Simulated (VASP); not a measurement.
The system is InGaN2.

```
CELL_PARAMETERS angstrom
3.36477 0.00000 0.00000
-1.68239 2.91398 0.00000
0.00000 0.00000 5.47867
ATOMIC_POSITIONS crystal
In 0.66667 0.33333 0.49908
Ga 0.33333 0.66667 0.99908
N 0.66667 0.33333 0.87592
N 0.33333 0.66667 0.37592
```

The cell comes from a database or a generator and needn't be the stable form of this composition.

| Item | Value |
| --- | --- |
| Program | VASP 6.6.1 |
| Task | relaxation of cell and atoms |
| Functional | r2SCAN |
| Potentials or basis | VASP PAW PBE potentials, release 64 (In_d, Ga_d, N) |
| Cutoff | 600 eV |
| k mesh | 11 × 11 × 6 |
| Occupations | gaussian, width 0.02 eV |
| Spin | no spin polarisation |

At the start: pressure 3.7 GPa; volume 13.43 Å³/atom.

Problem. How do energy, volume and symmetry change on relaxing?

Solution. Over 10 steps the energy falls by 77.5 meV/atom and the volume is 13.51 Å³/atom (+0.6 %); space group P3m1 (No. 156, to 0.05 Å).

The path:
| step | energy change (eV) | largest force (eV/Å) | pressure (GPa) | volume (Å³) |
| --- | --- | --- | --- | --- |
| 1 | 0.0000 | 2.5115 | 3.67 | 53.72 |
| 2 | -0.2661 | 0.3233 | -5.33 | 56.15 |
| 3 | -0.2758 | 0.4429 | -4.27 | 55.74 |
| 4 | -0.2930 | 0.4222 | 2.82 | 53.22 |
| 5 | -0.3049 | 0.2592 | -0.16 | 54.17 |
| 6 | -0.3089 | 0.1132 | 0.25 | 53.97 |
| 7 | -0.3089 | 0.1118 | 0.24 | 53.97 |
| 8 | -0.3098 | 0.0624 | -0.10 | 54.07 |
| 9 | -0.3098 | 0.0579 | -0.15 | 54.08 |
| 10 | -0.3101 | 0.0126 | 0.03 | 54.03 |

Final structure:
```xyz
4
Lattice="3.3648 0.0000 0.0000 -1.6824 2.9140 0.0000 0.0000 0.0000 5.5102" Properties=species:S:1:pos:R:3 pbc="T T T"
In    1.6824    0.9713    2.7555
Ga    0.0000    1.9427    0.0140
N     1.6824    0.9713    4.9337
N     0.0000    1.9427    1.9397
```

Caveat: the PAW data sets were made with another functional, which shifts forces and pressure a little.

Run time: the r2SCAN cell relaxation behind this (4 atoms in its input) took 24 min of wall time on one MPI rank of Intel Xeon 6975P-C (Granite Rapids). The command was `mpirun -np 1 vasp_std > vasp.out`. The host was shared with other jobs, which can slow a run.
